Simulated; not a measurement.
**Structure optimisation: cadmium, fcc**

These are results of DFT, LDA (PW92), plane waves (420 eV) with PAW, scalar-relativistic, not measurements. (PAW data from PBE, frozen cores regenerated.)

k-point mesh 12×12×12, Fermi-Dirac smearing 0.1 eV, no spin polarisation. Cell and atoms relax.

Starting structure:

```
Cd
1.0
     0.00000    2.20992    2.20992
     2.20992    0.00000    2.20992
     2.20992    2.20992    0.00000
Cd
1
Direct
  0.00000 0.00000 0.00000
```

Q: What cell does the relaxation end in?

A: Fm-3m with a = 4.306 Å; 19.96 Å³ per atom against 21.59 at the start (-7.5 %).

Q: How much energy does the relaxation gain?

A: 23.8 meV per atom.

Path of the relaxation (the plane waves are chosen anew near the end, which can shift the energy a little):

```json
{"step": "0", "E − E(final) (meV/atom)": "23.75", "V (Å³/atom)": "21.585", "P (GPa)": "-4.27", "max force (eV/Å)": "0.000"}
{"step": "1", "E − E(final) (meV/atom)": "0.07", "V (Å³/atom)": "19.764", "P (GPa)": "0.68", "max force (eV/Å)": "0.000"}
{"step": "2", "E − E(final) (meV/atom)": "-0.28", "V (Å³/atom)": "19.996", "P (GPa)": "-0.14", "max force (eV/Å)": "0.000"}
{"step": "3", "E − E(final) (meV/atom)": "-0.30", "V (Å³/atom)": "19.957", "P (GPa)": "0.00", "max force (eV/Å)": "0.000"}
{"step": "4", "E − E(final) (meV/atom)": "0.00", "V (Å³/atom)": "19.957", "P (GPa)": "0.00", "max force (eV/Å)": "0.000"}
```

Time and hardware: the run behind this took 2.8 s (wall time) on 2 threads (processor not recorded). The program was a development build.
